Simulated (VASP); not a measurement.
# MgO2 (I4/mcm) in VASP: further runs

One crystal, MgO2, is run at these levels: PBE; tasks: relaxation of cell and atoms.

Program: VASP 6.6.1. These are calculated values, not measurements. Logs are shortened: lines on timing, memory, paths and dates and some standing lists are left out, and cuts for length are marked.

## (1) The structure

The structure is tetragonal, space group I4/mcm (No. 140). The conventional cell has a = 3.999 Å, b = 3.999 Å, c = 4.746 Å, α = 90.00°, β = 90.00°, γ = 90.00°. Around Mg (site symmetry 422) lie 8 O at 2.00 Å. O (site symmetry m2m) is surrounded by 1 O at 1.30 Å.

The cell was built by a generator and needn't be a form met in nature.

## (2) Relaxation of cell and atoms, PBE, target pressure 104 GPa, at which the enthalpy is minimised

Input file INCAR:

```
SYSTEM = MgO2
ALGO     = Normal         ! electronic algorithm
EDIFF    = 1E-7           ! SCF threshold, eV
EDIFFG   = -0.002         ! ionic threshold
ENCUT    = 520            ! plane-wave cutoff, eV
GGA      = PE             ! functional
IBRION   = 2              ! ionic algorithm
ISIF     = 3              ! what is computed and relaxed
ISMEAR   = 0              ! smearing method
KPAR     = 8            
LASPH    = .True.         ! aspherical terms in the spheres
LCHARG   = .False.        ! write CHGCAR
LREAL    = .False.        ! projectors in reciprocal space
LWAVE    = .False.        ! write WAVECAR
NELM     = 60             ! most SCF steps
NSW      = 80             ! ionic steps
PREC     = Accurate       ! precision mode
PSTRESS  = 1040.0       
SIGMA    = 0.02           ! smearing width, eV
```

Input file KPOINTS:

```
k-points
0
Gamma
  16 16 16
  0 0 0
```

Input file POSCAR:

```
MgO2
1.0
   -1.9997000000      1.9997000000      2.3729000000
    1.9997000000     -1.9997000000      2.3729000000
    1.9997000000      1.9997000000     -2.3729000000
Mg O
2 4
Direct
    0.2500000000      0.2500000000      0.0000000000
    0.7500000000      0.7500000000      0.0000000000
    0.1151000000      0.6151000000      0.7302000000
    0.6151000000      0.8849000000      0.5000000000
    0.8849000000      0.3849000000      0.2698000000
    0.3849000000      0.1151000000      0.5000000000
```

Potentials or basis: VASP PAW PBE potentials, release 64 (Mg, O).

Command:

```
$ cat potpaw_PBE.64/Mg/POTCAR potpaw_PBE.64/O/POTCAR > POTCAR
$ mpirun -np 8 vasp_std > vasp.out
```

OUTCAR:

```text
SYSTEM = MgO2
   EDIFF = 1E-7
   EDIFFG = -0.002
   ENCUT = 520
   GGA = PE
   IBRION = 2
   ISIF = 3
   ISMEAR = 0
   LASPH = .True.
   LREAL = .False.
   NELM = 60
   NSW = 80
   PREC = Accurate
   PSTRESS = 1040.0

 ion  position               nearest neighbor table
   1  0.250  0.250  0.000-   5 2.00   3 2.00   6 2.00   6 2.00   4 2.00   3 2.00   4 2.00   5 2.00
                             2 2.37   2 2.37   4 2.77   6 2.77   4 2.77   3 2.77   6 2.77   3 2.77
   2  0.750  0.750  0.000-   5 2.00   4 2.00   3 2.00   4 2.00   6 2.00   6 2.00   3 2.00   5 2.00
                             1 2.37   1 2.37   4 2.77   6 2.77   4 2.77   3 2.77   3 2.77   6 2.77
   3  0.115  0.615  0.730-   5 1.30   2 2.00   1 2.00   1 2.00   2 2.00   1 2.77   2 2.77   2 2.77
                             1 2.77
   4  0.615  0.885  0.500-   6 1.30   2 2.00   2 2.00   1 2.00   1 2.00   1 2.77   2 2.77   1 2.77
                             2 2.77
   5  0.885  0.385  0.270-   3 1.30   2 2.00   1 2.00   2 2.00   1 2.00   1 2.77   2 2.77   2 2.77
                             1 2.77
   6  0.385  0.115  0.500-   4 1.30   1 2.00   1 2.00   2 2.00   2 2.00   2 2.77   2 2.77   1 2.77
                             1 2.77

  LATTYP: Found a body centered tetragonal cell.
 ALAT       =     3.9994000000
 C/A-ratio  =     1.1866279942

  Lattice vectors:

 A1 = (  -1.9997000000,   1.9997000000,   2.3729000000)
 A2 = (   1.9997000000,  -1.9997000000,   2.3729000000)
 A3 = (   1.9997000000,   1.9997000000,  -2.3729000000)

Analysis of symmetry for initial positions (statically):
=====================================================================
 Subroutine PRICEL returns:
 Original cell was already a primitive cell.

 Routine SETGRP: Setting up the symmetry group for a
 body centered tetragonal supercell.

 Subroutine GETGRP returns: Found 16 space group operations
 (whereof  8 operations were pure point group operations)
 out of a pool of 16 trial point group operations.

The static configuration has the point symmetry C_4h.
 The point group associated with its full space group is D_4h.

Analysis of symmetry for dynamics (positions and initial velocities):
=====================================================================
 Subroutine PRICEL returns:
 Original cell was already a primitive cell.

 Routine SETGRP: Setting up the symmetry group for a
 body centered tetragonal supercell.

 Subroutine GETGRP returns: Found 16 space group operations
 (whereof  8 operations were pure point group operations)
[... 126 lines left out ...]
   ISMEAR =     0;   SIGMA  =   0.02  broadening in eV -4-tet -1-fermi 0-gaus
   EFERMI_NEDOS =   21; number of points for ismear=-14 and -15
   IALGO  =     38    algorithm
   IMIX   =      4    mixing-type and parameters
     AMIX     =   0.40;   BMIX     =  1.00
     AMIX_MAG =   1.60;   BMIX_MAG =  1.00
  volume/ion in A,a.u.               =       6.33        42.69
  Fermi-wavevector in a.u.,A,eV,Ry     =   1.479237  2.795353 29.771486  2.188143
  Thomas-Fermi vector in A             =   2.593420
   LORBIT       =      0    0 simple, 1 ext, 2 COOP (PROOUT), +10 PAW based schemes
   GGA     = PE    functional components
   LHFCALC =     F    Hartree Fock is set to
   AEXX    =    0.0000 exact exchange contribution
   IVDW    =     0    specifies the selected vdW correction
   LEPSILON=     F    determine dielectric tensor
   LRPA    =     F    only Hartree local field effects (RPA)
 conjugate gradient relaxation of ions
 non-spin polarized calculation
 Gauss-broadening in eV      SIGMA  =   0.02
  energy-cutoff  :      520.00
  volume of cell :       37.96
 maximum number of plane-waves:      1053
   NGX = 13   NGY = 13   NGZ = 13

--------------------------------------- Ionic step        1  -------------------------------------------

 number of electron      27.9999987 magnetization

 Free energy of the ion-electron system (eV)
  ---------------------------------------------------
  ext. energy  EPLUGINS =         0.00000000
  ---------------------------------------------------
  free energy    TOTEN  =       -27.67944622 eV

  energy without entropy =      -27.67944622  energy(sigma->0) =      -27.67944622

------------------------ aborting loop because EDIFF is reached ----------------------------------------

  FORCE on cell =-STRESS in cart. coord.  units (eV):
  Direction    XX          YY          ZZ          XY          YZ          ZX
  --------------------------------------------------------------------------------------
  -------------------------------------------------------------------------------------
  Total       27.8372852     27.8372852     21.5170967      0.0000000     -0.0000000      0.0000000
  in kB     1175.0824495   1175.0824495    908.2912561      0.0000000     -0.0000000      0.0000000
  external PRESSURE =      46.1520517 kB  Pullay stress =    1040.0000000 kB
[... 109 lines left out ...]
  energy  without entropy=      -27.6412838608  energy(sigma->0) =      -27.64128386

  enthalpy is  TOTEN    =        -2.6535650459 eV   P V=       24.9877188149

[... ionic steps 4 to 12 ...]

--------------------------------------- Ionic step       13  -------------------------------------------

 number of electron      28.0000032 magnetization

------------------------ aborting loop because EDIFF is reached ----------------------------------------
[... 79 lines left out ...]
--------------------------------------- Ionic step       15  -------------------------------------------

 number of electron      28.0000032 magnetization

 Free energy of the ion-electron system (eV)
  ---------------------------------------------------
  ext. energy  EPLUGINS =         0.00000000
  ---------------------------------------------------
  free energy    TOTEN  =       -28.00440422 eV

  energy without entropy =      -28.00440422  energy(sigma->0) =      -28.00440422

 E-fermi :   8.8863     XC(G=0): -13.1099

 val. band max:        8.7103456279   @ k =   0.5000   0.5000   0.5000
 cond. band min:      12.4295858514   @ k =  -0.3125   0.2500  -0.0000
 fundamental gap:      3.7192402236
 Fermi energy:         8.8863263157

 k-point     1 :       0.0000    0.0000    0.0000
  band No.  band energies     occupation
      1     -17.0121      2.00000
      2     -13.7309      2.00000
      3      -7.9244      2.00000
      4      -7.9244      2.00000
      5      -0.1976      2.00000
      6      -0.1277      2.00000
[... 481 lines left out ...]
      5      -0.5943      2.00000
      6      -0.1397      2.00000
[... 10 lines left out ...]
     17      17.1964      0.00000
     18      20.3474      0.00000

 [... further k-points ...]
[... 5 lines left out ...]
  --------------------------------------------------------------------------------------
  -------------------------------------------------------------------------------------
  Total       24.4342083     24.4342083     24.4344202      0.0000000      0.0000000      0.0000000
  in kB     1039.6555045   1039.6555045   1039.6645186      0.0000000      0.0000000      0.0000000
  external PRESSURE =      -0.3414908 kB  Pullay stress =    1040.0000000 kB
[... 25 lines left out ...]
  energy  without entropy=      -28.0044042246  energy(sigma->0) =      -28.00440422

  enthalpy is  TOTEN    =        -3.5620995139 eV   P V=       24.4423047106

 reached required accuracy - stopping structural energy minimisation
```

CONTCAR:

```text
MgO2
   1.00000000000000
    -1.9972481528213315    1.9972481528213315    2.3599095044119704
     1.9972481528213315   -1.9972481528213315    2.3599095044119704
     1.9972481528213315    1.9972481528213315   -2.3599095044119704
  Mg              O
     2     4
Direct
     0.2500000000000000    0.2500000000000000    0.0000000000000000
     0.7500000000000000    0.7500000000000000    0.0000000000000000
     0.1246887810895306    0.6246887810895307    0.7493775621790613
     0.6246887810895306    0.8753112189104693    0.5000000000000000
     0.8753112189104693    0.3753112189104694    0.2506224378209315
     0.3753112189104694    0.1246887810895306    0.5000000000000000

  0.00000000E+00  0.00000000E+00  0.00000000E+00
  0.00000000E+00  0.00000000E+00  0.00000000E+00
  0.00000000E+00  0.00000000E+00  0.00000000E+00
  0.00000000E+00  0.00000000E+00  0.00000000E+00
  0.00000000E+00  0.00000000E+00  0.00000000E+00
  0.00000000E+00  0.00000000E+00  0.00000000E+00
```

Wall time 2.2 min (8 MPI ranks of Intel Xeon 6975P-C (Granite Rapids), shared host); peak memory 0.36 GiB.

What came out:

| Item | Value |
| --- | --- |
| Free energy | -28.0044 eV |
| Relaxed volume | 6.28 Å³/atom |
| Relaxed cell | a = 3.681 Å, b = 3.681 Å, c = 3.681 Å, α = 114.27°, β = 114.27°, γ = 100.24° |
| Space group after relaxing (to 0.05 Å) | I4/mcm (No. 140) |
| Energy change on relaxing (the enthalpy is what falls) | -54.2 meV/atom |
| Ionic steps | 15 |
| Pressure after relaxing | 104.0 GPa |
| Band gap on the k mesh | 3.72 eV, indirect (least direct gap 4.72 eV) |

The path:
```tsv
step	energy change (eV)	largest force (eV/Å)	pressure (GPa)	volume (Å³)
1	0.0000	5.2960	108.62	37.96
2	1.8281	4.0871	97.91	38.93
3	0.0382	3.6342	92.05	38.49
4	-0.5603	1.8806	93.57	38.27
5	-0.5672	1.0866	99.24	38.09
6	-0.6330	0.1344	96.71	38.15
7	-0.6274	0.0593	97.10	38.14
8	-0.6249	0.1275	97.24	38.14
9	0.1816	0.0399	114.87	36.91
10	-0.3046	0.0631	104.32	37.62
11	-0.2980	0.0618	104.46	37.61
12	-0.3186	0.0839	103.98	37.65
13	-0.3114	0.0318	104.15	37.63
14	-0.3315	0.0148	103.87	37.66
15	-0.3250	0.0005	103.97	37.65
```

Final structure:
```yaml
crystal:
  lattice:
    - [-1.99725, 1.99725, 2.35991]
    - [1.99725, -1.99725, 2.35991]
    - [1.99725, 1.99725, -2.35991]
  atoms:
    - { symbol: Mg, position: [0.25000, 0.25000, 0.00000] }
    - { symbol: Mg, position: [0.75000, 0.75000, 0.00000] }
    - { symbol: O, position: [0.12469, 0.62469, 0.74938] }
    - { symbol: O, position: [0.62469, 0.87531, 0.50000] }
    - { symbol: O, position: [0.87531, 0.37531, 0.25062] }
    - { symbol: O, position: [0.37531, 0.12469, 0.50000] }
```

Caveat: the cell is relaxed towards a set pressure, so the enthalpy falls and the energy may rise. As with any semilocal functional, this PBE gap is likely too small.

## (3) Relaxation of cell and atoms, PBE, target pressure 104 GPa, at which the enthalpy is minimised

This run uses another cell than the first one, of 6.28 Å³/atom, 0.992 times its volume.

INCAR is that of step 2.

KPOINTS is that of step 2.

Input file POSCAR:

```
MgO2                                    
1.0
   -1.9972481528      1.9972481528      2.3599095044
    1.9972481528     -1.9972481528      2.3599095044
    1.9972481528      1.9972481528     -2.3599095044
  Mg              O             
     2     4
Direct
     0.2500000000000000    0.2500000000000000    0.0000000000000000
     0.7500000000000000    0.7500000000000000    0.0000000000000000
     0.1246887810895306    0.6246887810895307    0.7493775621790613
     0.6246887810895306    0.8753112189104693    0.5000000000000000
     0.8753112189104693    0.3753112189104694    0.2506224378209315
     0.3753112189104694    0.1246887810895306    0.5000000000000000
```

Potentials or basis: VASP PAW PBE potentials, release 64 (Mg, O).

Command:

```
$ cat potpaw_PBE.64/Mg/POTCAR potpaw_PBE.64/O/POTCAR > POTCAR
$ mpirun -np 8 vasp_std > vasp.out
```

OUTCAR:

```text
SYSTEM = MgO2
   EDIFF = 1E-7
   EDIFFG = -0.002
   ENCUT = 520
   GGA = PE
   IBRION = 2
   ISIF = 3
   ISMEAR = 0
   LASPH = .True.
   LREAL = .False.
   NELM = 60
   NSW = 80
   PREC = Accurate
   PSTRESS = 1040.0

 ion  position               nearest neighbor table
   1  0.250  0.250  0.000-   5 1.97   3 1.97   4 1.97   6 1.97   6 1.97   3 1.97   4 1.97   5 1.97
                             2 2.36   2 2.36   4 2.80   6 2.80   4 2.80   3 2.80   6 2.80   3 2.80
   2  0.750  0.750  0.000-   5 1.97   3 1.97   4 1.97   6 1.97   4 1.97   6 1.97   3 1.97   5 1.97
                             1 2.36   1 2.36   4 2.80   6 2.80   4 2.80   3 2.80   3 2.80   6 2.80
   3  0.125  0.625  0.749-   5 1.41   1 1.97   2 1.97   2 1.97   1 1.97   1 2.80   2 2.80   2 2.80
                             1 2.80
   4  0.625  0.875  0.500-   6 1.41   2 1.97   1 1.97   2 1.97   1 1.97   1 2.80   2 2.80   1 2.80
                             2 2.80
   5  0.875  0.375  0.251-   3 1.41   2 1.97   1 1.97   2 1.97   1 1.97   1 2.80   2 2.80   2 2.80
                             1 2.80
   6  0.375  0.125  0.500-   4 1.41   1 1.97   2 1.97   1 1.97   2 1.97   2 2.80   2 2.80   1 2.80
                             1 2.80

  LATTYP: Found a body centered tetragonal cell.
 ALAT       =     3.9944963056
 C/A-ratio  =     1.1815805167
[... 206 lines left out ...]
      5      -0.1976      2.00000
      6      -0.1277      2.00000
[... 481 lines left out ...]
      5      -0.5943      2.00000
      6      -0.1397      2.00000
[... 10 lines left out ...]
     17      17.1966      0.00000
     18      20.3474      0.00000

 [... further k-points ...]

------------------------ aborting loop because EDIFF is reached ----------------------------------------

  FORCE on cell =-STRESS in cart. coord.  units (eV):
  Direction    XX          YY          ZZ          XY          YZ          ZX
  --------------------------------------------------------------------------------------
  -------------------------------------------------------------------------------------
  Total       24.4344364     24.4344364     24.4318298      0.0000000      0.0000000      0.0000000
  in kB     1039.6652106   1039.6652106   1039.5543005      0.0000000      0.0000000      0.0000000
  external PRESSURE =      -0.3717594 kB  Pullay stress =    1040.0000000 kB

 VOLUME and BASIS-vectors are now :
 -----------------------------------------------------------------------------
  energy-cutoff  :      520.00
  volume of cell :       37.65
      direct lattice vectors                 reciprocal lattice vectors
    -1.997248153  1.997248153  2.359909504     0.000000000  0.250344455  0.211872531
     1.997248153 -1.997248153  2.359909504     0.250344455  0.000000000  0.211872531
     1.997248153  1.997248153 -2.359909504     0.250344455  0.250344455  0.000000000

 POSITION                                       TOTAL-FORCE (eV/Angst)
 -----------------------------------------------------------------------------------
      0.00000      0.00000      1.17995        -0.000000     -0.000000      0.000000
      0.00000      0.00000      3.53986        -0.000000     -0.000000      0.000000
      2.49532      0.49807      0.00000        -0.000164     -0.000164     -0.000000
      1.49918      0.49807      2.35991         0.000164     -0.000164     -0.000000
     -0.49807      1.49918      2.35991         0.000164      0.000164      0.000000
      0.49807      1.49918      0.00000        -0.000164      0.000164     -0.000000
 -----------------------------------------------------------------------------------
    total drift:                                0.000000      0.000000     -0.000000

  FREE ENERGIE OF THE ION-ELECTRON SYSTEM (eV)
  ---------------------------------------------------
  free  energy   TOTEN  =       -28.0035472207 eV

  energy  without entropy=      -28.0035472207  energy(sigma->0) =      -28.00354722

  enthalpy is  TOTEN    =        -3.5612425107 eV   P V=       24.4423047100

 reached required accuracy - stopping structural energy minimisation
```

It took 16 s on 8 MPI ranks of Intel Xeon 6975P-C (Granite Rapids), shared host; peak memory 0.32 GiB.

Results:

* Free energy: -28.0035 eV
* Pressure after relaxing: 104.0 GPa
* Band gap on the k mesh: 3.72 eV, indirect (least direct gap 4.72 eV)

Final structure:
```xyz
6
Lattice="-1.9972 1.9972 2.3599 1.9972 -1.9972 2.3599 1.9972 1.9972 -2.3599" Properties=species:S:1:pos:R:3 pbc="T T T"
Mg    0.0000    0.0000    1.1800
Mg    0.0000    0.0000    3.5399
O     2.4953    0.4981    0.0000
O     1.4992    0.4981    2.3599
O    -0.4981    1.4992    2.3599
O     0.4981    1.4992    0.0000
```

Levels at points of the mesh, in eV from the valence-band top:
```tsv
k point	band 10	band 11	band 12	band 13	band 14	band 15	band 16	band 17	band 18
(0.00, 0.00, 0.00)	-5.56	-4.71	-3.91	-3.91	-0.53	5.16	5.16	8.40	11.63
(0.50, 0.00, 0.00)	-5.06	-2.86	-2.86	-2.39	-2.39	3.84	3.84	11.18	11.18
(0.50, 0.50, 0.00)	-4.59	-4.36	-2.88	-2.60	-1.63	4.47	4.89	10.76	10.78
(0.50, 0.50, 0.50)	-6.90	-4.12	-1.67	-1.67	0.00	4.93	4.93	12.32	13.15
```

Caveat: the relaxation stopped at its first step, so nothing moved; the cell is relaxed towards a set pressure, so the enthalpy falls and the energy may rise.
